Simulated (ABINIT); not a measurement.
Mo2C:

```
Mo C
1.0
     1.49539    0.86336    4.83099
    -1.49539    0.86336    4.83099
     0.00000   -1.72672    4.83099
Mo C
2 1
Direct
  0.75138 0.75138 0.75138
  0.24862 0.24862 0.24862
  0.00000 0.00000 0.00000
```

The cell was built by a generator and needn't be a form met in nature.

```yaml
Program: ABINIT 10.8.3 (patched build)
Task: single point
Functional: PBE
Potentials_or_basis: JTH PAW PBE v2.0
Cutoff: 517 eV
k_mesh: 10 × 10 × 10
Occupations: fermi-dirac, width 0.05 eV
Spin: no spin polarisation
```

On this cell: pressure 0.3 GPa; largest force 0.004 eV/Å; band gap on the k mesh none (metal or under the smearing width).

The same run follows on a disturbed copy (atoms moved at random, drawn with an rms of 0.05 Å):

```
CELL_PARAMETERS angstrom
1.49539 0.86336 4.83099
-1.49539 0.86336 4.83099
0.00000 -1.72672 4.83099
ATOMIC_POSITIONS crystal
Mo 0.75142 0.75419 0.74716
Mo 0.26279 0.25496 0.22738
C 0.99433 0.00265 0.00157
```

Problem. What changes?

Solution. The energy (extrapolated to zero smearing) moves by +6.1 meV/atom; pressure 0.7 GPa; largest force 0.637 eV/Å; band gap on the k mesh none (metal or under the smearing width).

Forces on the atoms (eV/Å):
```
Mo  -0.059 -0.083  0.049
Mo  -0.219 -0.486 -0.119
C    0.278  0.568  0.070
```

Stress tensor (GPa, compression positive):
```
1.29 0.29 0.70
0.29 0.10 1.55
0.70 1.55 0.79
```

Timing: of two timed runs behind this (PBE single point; inputs of 3 atoms), the shorter needed 2.9 min of wall time and the longer 15 min, on one thread of Arm Neoverse V1. Launch command: `abinit run.abi > log 2>&1`. The hosts were shared with other jobs.
